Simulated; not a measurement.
Elements on the sites of an ideal fcc lattice, at a guessed lattice constant:

```
CELL_PARAMETERS angstrom
-5.79294 3.86196 1.93098
5.79294 3.86196 -1.93098
-1.93098 -3.86196 -5.79294
ATOMIC_POSITIONS crystal
Cu 0.55000 0.85000 0.90000
Cu 0.40000 0.80000 0.20000
Rh 0.05000 0.35000 0.90000
Rh 0.10000 0.70000 0.80000
Rh 0.20000 0.40000 0.60000
Rh 0.60000 0.20000 0.80000
Rh 0.65000 0.55000 0.70000
Rh 0.30000 0.10000 0.40000
Rh 0.35000 0.45000 0.30000
Rh 0.00000 0.00000 0.00000
Rh 0.75000 0.25000 0.50000
Rh 0.80000 0.60000 0.40000
Rh 0.85000 0.95000 0.30000
Rh 0.45000 0.15000 0.10000
Rh 0.50000 0.50000 0.00000
Rh 0.90000 0.30000 0.20000
Rh 0.95000 0.65000 0.10000
Au 0.15000 0.05000 0.70000
Au 0.25000 0.75000 0.50000
Au 0.70000 0.90000 0.60000
```

Cell and atoms were relaxed without symmetry on coarser meshes and computed once more. Theory: DFT PBEsol, scalar-relativistic, plane waves, PAW.

Settings: cutoff 420 eV, Γ-centred mesh 6×6×6 on the computed 20-atom cell, Gaussian smearing of 0.10 eV; no spin polarisation.

The relaxation ran on 2×2×2 (shifted) and then 4×4×4 k points with a smearing of 0.1 eV, from sites shaken by 0.02 Å.

Task: What does the relaxation give?

Result: A volume of 13.88 Å³/atom and no gap on the mesh. It lies 0.10 eV/atom above the elements' standard states (static lattices, no corrections for gases). The atoms leave their sites by 0.06 Å (root mean square) and 0.10 Å at most, and the cell stretches by up to 0.4 % at fixed volume.

```
CELL_PARAMETERS angstrom
-5.72173 3.81460 1.89367
5.73006 3.83256 -1.90483
-1.91524 -3.81734 -5.69950
ATOMIC_POSITIONS crystal
Cu 0.54564 0.84880 0.90407
Cu 0.40265 0.80264 0.19539
Rh 0.05719 0.36643 0.91242
Rh 0.09479 0.69499 0.80495
Rh 0.19993 0.39970 0.60175
Rh 0.60925 0.21626 0.80651
Rh 0.64882 0.54839 0.70229
Rh 0.30339 0.10135 0.39676
Rh 0.34670 0.43483 0.29423
Rh 0.00441 0.00144 0.01037
Rh 0.75221 0.25543 0.49742
Rh 0.78874 0.58758 0.39055
Rh 0.85110 0.95181 0.29305
Rh 0.45017 0.14535 0.10129
Rh 0.50399 0.51081 0.00781
Rh 0.88978 0.28874 0.19082
Rh 0.94267 0.65091 0.09524
Au 0.15249 0.05347 0.70438
Au 0.24671 0.74393 0.49521
Au 0.69693 0.90106 0.60022
```

The final mesh leaves forces up to 0.04 eV/Å and stresses up to 0.3 GPa: the relaxation ran on a coarser mesh, so the cell's shape, its bonds and its energy belong partly to that mesh.

Spin-orbit coupling is left out, which matters for the bands of heavy elements.

Cost: 2 runs of about 14 core-minutes in all (earlier runs that led there not counted), on Intel Xeon 6975P-C (Granite Rapids) (shared hosts).